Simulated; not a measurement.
All numbers below come from DFT PBE, scalar-relativistic, plane waves, PAW. All cells share a 420 eV cutoff and Γ-centred k meshes spaced at most about 0.3 Å⁻¹ (about 0.25 or finer for metals, 2π included). No spin polarisation in the final relaxations.

All energies are static (0 K, no zero-point motion).

Two relaxed structures of ZrRuN₂:

A. Space group P4/mmm (No. 123), tetragonal, a = 3.916 Å, c = 2.925 Å. Around Zr lie 8 N at 2.44 Å, 2 Zr at 2.93 Å and 8 Ru at 3.13 Å; Ru is surrounded by 4 N at 1.96 Å, 2 Ru at 2.93 Å and 8 Zr at 3.13 Å; N has 2 Ru at 1.96 Å and 4 Zr at 2.44 Å.

B. Space group P-3m1 (No. 164), trigonal, a = 3.057 Å, c = 5.515 Å. Zr is surrounded by 6 N at 2.29 Å, 2 Ru at 2.76 Å and 6 Zr at 3.06 Å; around Ru lie 6 N at 2.19 Å and 2 Zr at 2.76 Å; around N lie 3 Ru at 2.19 Å and 3 Zr at 2.29 Å.

Problem. Which form is favoured at zero pressure, and by what margin per atom?

Solution. A is lower, by 196 meV/atom. A has space group P4/mmm (No. 123), 11.2 Å³/atom and no gap on its mesh; B has space group P-3m1 (No. 164), 11.2 Å³/atom and no gap. Counting N atoms around Ru and Zr (those within 1.25 times the shortest such distance or 1.15 times the sum of covalent radii), A has Zr 8, Ru 4 and B has Zr 6, Ru 6. Both come from invented guesses.

With atoms moved at random, P4/mmm came back. Other cells relaxed within their symmetry can be saddle points.

Run times: of two of the runs behind this (PBE cell relaxation; inputs of 4 atoms), the shorter took 48 s of wall time and the longer 49 s, on one thread of Intel Xeon 6975P-C (Granite Rapids). Launch command: `dft run input.yaml --threads 1 --pin off --max-ram 2560MiB --backend cpu --events-out ev --progress --plain --runs-dir out`. The hosts were shared, and the program was a development build.
